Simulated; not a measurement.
Relaxing Zn3Br

All numbers below come from DFT PBE, scalar-relativistic, plane waves, PAW. Cutoff 420 eV, Γ-centred k mesh, Gaussian smearing, no spin polarisation in the final step.

This is the end of a relaxation of cell and atoms.

```
CELL_PARAMETERS angstrom
6.07263 0.00000 0.00000
-3.03631 5.25905 0.00000
0.00000 0.00000 7.60591
ATOMIC_POSITIONS crystal
Zn 0.00000 0.00000 0.25000
Zn 0.00000 0.00000 0.75000
Zn 0.33333 0.66667 0.58958
Zn 0.66667 0.33333 0.08958
Zn 0.33333 0.66667 0.91042
Zn 0.66667 0.33333 0.41042
Br 0.33333 0.66667 0.25000
Br 0.66667 0.33333 0.75000
```

The zero of energy is the elements' standard structures at the same level; no fitted shifts are applied.

Task: What space group does it have?

Result: P6_3/mmc (No. 194). Conventional cell: a = 6.073 Å, c = 7.606 Å. Zn on Wyckoff site b (2 atoms of the primitive cell) has 3 Br at 3.51 Å and 8 Zn at 3.71–3.80 Å; around Zn on Wyckoff site f (4 atoms of the primitive cell) lie 1 Zn at 2.44 Å and 1 Br at 2.58 Å; around Br lie 2 Zn at 2.58 Å.

Task: What is its formation energy per atom?

Result: 0.29 eV/atom.

Task: Is it a metal?

Result: Yes, bands cross the Fermi level on the 6×6×6 mesh.

The final run used a 6×6×6 mesh on its 8-atom cell and 0.10 eV smearing. For metals, differences of a few meV/atom aren't resolved. No dispersion correction is applied, so the spacing between layers, chains or molecules is poorly fixed, and with it the volume and density. The cell came from a trial start, so Zn3Br may not exist in this structure.

Cost: 3 runs of about 6.4 core-minutes in all, on Arm Neoverse V1 (shared hosts).